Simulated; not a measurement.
Theory: DFT PBE, scalar-relativistic, plane waves, PAW. All cells share a 420 eV cutoff and Γ-centred k meshes spaced about 0.3 Å⁻¹ or finer (0.25 for metals, 2π included). Collinear spin where magnetic atoms keep a moment.

These are static total energies at zero pressure.

Two relaxed structures of FeRe₂Ge₂P:

A. (ferromagnetic moments up to 1.1 μB)

```cif
data_structure
_symmetry_space_group_name_H-M 'P4mm'
_symmetry_Int_Tables_number 99
_cell_length_a 4.2223
_cell_length_b 4.2223
_cell_length_c 5.2988
_cell_angle_alpha 90.000
_cell_angle_beta 90.000
_cell_angle_gamma 90.000
_cell_volume 94.46
loop_
_atom_site_label
_atom_site_type_symbol
_atom_site_symmetry_multiplicity
_atom_site_Wyckoff_symbol
_atom_site_fract_x
_atom_site_fract_y
_atom_site_fract_z
_atom_site_occupancy
Fe1 Fe 1 b 0.50000 0.50000 0.99200 1
Re1 Re 2 c 0.00000 0.50000 0.74156 1
Ge1 Ge 2 c 0.00000 0.50000 0.24144 1
P1 P 1 a 0.00000 0.00000 0.54199 1
```

B. (ferromagnetic moments up to 2.8 μB)

```cif
data_structure
_symmetry_space_group_name_H-M 'P4mm'
_symmetry_Int_Tables_number 99
_cell_length_a 4.1912
_cell_length_b 4.1912
_cell_length_c 5.4626
_cell_angle_alpha 90.000
_cell_angle_beta 90.000
_cell_angle_gamma 90.000
_cell_volume 95.96
loop_
_atom_site_label
_atom_site_type_symbol
_atom_site_symmetry_multiplicity
_atom_site_Wyckoff_symbol
_atom_site_fract_x
_atom_site_fract_y
_atom_site_fract_z
_atom_site_occupancy
Fe1 Fe 1 b 0.50000 0.50000 0.17482 1
Re1 Re 2 c 0.50000 0.00000 0.86160 1
Ge1 Ge 1 a 0.00000 0.00000 0.14632 1
Ge2 Ge 1 a 0.00000 0.00000 0.58860 1
P1 P 1 b 0.50000 0.50000 0.61972 1
```

Task: Which is lower in energy, and by how much?

Result: B is lower, by 62 meV/atom. A has space group P4mm (No. 99), 15.7 Å³/atom and no gap on its mesh; B has space group P4mm (No. 99), 16.0 Å³/atom and no gap. Counting Ge or P atoms around Fe and Re (for each partner element, those within 1.25 times its shortest distance or 1.15 times the sum of covalent radii, where it is the nearest in units of that sum or under 1.3; a plus sign parts groups by distance over the sum of covalent radii), A has Fe 4, Re 4 and B has Fe 1+5, Re 6. B holds Ge–Ge pairs (shortest 2.42 Å); in A the shortest Ge–Ge distance is 2.99 Å. Even the lower one lies +0.14 eV/atom against the reference forms of the elements (uncorrected), so neither is stable at this level. Both come from trial cells of a structure search, whose lowest cell (P-4m2, 14.1 Å³/atom) lies 134 meV/atom below the lower of the two.

Spin–orbit coupling, which can matter for Re, is left out. The magnetic state reached may not be the lowest. Cells relaxed within their symmetry can be saddle points. Some structure types and database cells were kept out of the candidates from the start, so a known form may be missing.

Cost: 3 of the runs behind this (PBE cell relaxation; inputs of 6 atoms) took 5.5 to 7.5 min of wall time each, on one thread of Arm Neoverse V2. Launch command: `dft run input.yaml --threads 1 --pin off --max-ram 2560MiB --backend cpu --events-out ev --progress --plain --runs-dir out`. The hosts were shared, so the times are rough. The program was a development build.
